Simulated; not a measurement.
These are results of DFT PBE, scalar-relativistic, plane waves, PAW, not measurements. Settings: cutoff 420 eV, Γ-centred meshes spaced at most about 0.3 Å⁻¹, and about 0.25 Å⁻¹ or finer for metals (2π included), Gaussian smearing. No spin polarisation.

Each guess is relaxed in cell and atoms at zero pressure, on a coarse mesh first where it starts far from rest and then on a converged one. The steps can't lower the symmetry of the start, but it can rise. Energies are static (0 K, no zero-point motion).

Two unrelaxed guesses for LuSc4O:

A.

```
CELL_PARAMETERS angstrom
3.31985 0.00000 0.00000
0.00000 3.31985 0.00000
0.00000 0.00000 8.07814
ATOMIC_POSITIONS crystal
Lu 0.00000 0.00000 0.00000
Sc 0.50000 0.50000 0.16446
Sc 0.00000 0.00000 0.66545
Sc 0.00000 0.00000 0.33455
Sc 0.50000 0.50000 0.83554
O 0.50000 0.50000 0.50000
```

B.

```
CELL_PARAMETERS angstrom
4.55902 0.00000 0.00000
0.00000 4.55902 0.00000
0.00000 0.00000 5.29536
ATOMIC_POSITIONS crystal
Lu 0.50000 0.50000 0.00000
Sc 0.00000 0.50000 0.78361
Sc 0.50000 0.00000 0.78361
Sc 0.00000 0.50000 0.21639
Sc 0.50000 0.00000 0.21639
O 0.00000 0.00000 0.50000
```

Task: Do they relax into the same structure? If not, which is lower?

Result: No. A ends lower, by 0.33 eV/atom. A: P4/mmm at 14.8 Å³/atom → P4/mmm at 20.1 Å³/atom; B: P4/mmm at 18.3 Å³/atom → P4/mmm at 22.0 Å³/atom. Counting Lu or Sc atoms around O (for each partner element, those within 1.25 times its shortest distance or 1.15 times the sum of covalent radii, where it is the nearest in units of that sum or under 1.3), the end of A and the end of B both have O 8. End of A. Conventional cell: a = 3.020 Å, c = 13.244 Å. Lu has 4 Lu at 3.02 Å and 8 Sc at 3.42 Å; Sc on its first site is surrounded by 4 Sc at 3.02 Å, 4 Sc at 3.32 Å and 4 Lu at 3.42 Å; O is surrounded by 8 Sc at 2.56 Å and 4 O at 3.02 Å; 1 more site not described. End of B. Conventional cell: a = 3.942 Å, c = 8.511 Å. Around Lu lie 8 Sc at 3.44 Å and 4 Lu at 3.94 Å; Sc is surrounded by 2 O at 2.44 Å, 5 Sc at 2.79–2.87 Å and 2 Lu at 3.44 Å; O is surrounded by 8 Sc at 2.44 Å.

Ends held by symmetry can be saddle points. A magnetic state wasn't ruled out in cells without spin, among them P4/mmm at 20.1 Å³/atom, P4/mmm at 22.0 Å³/atom.
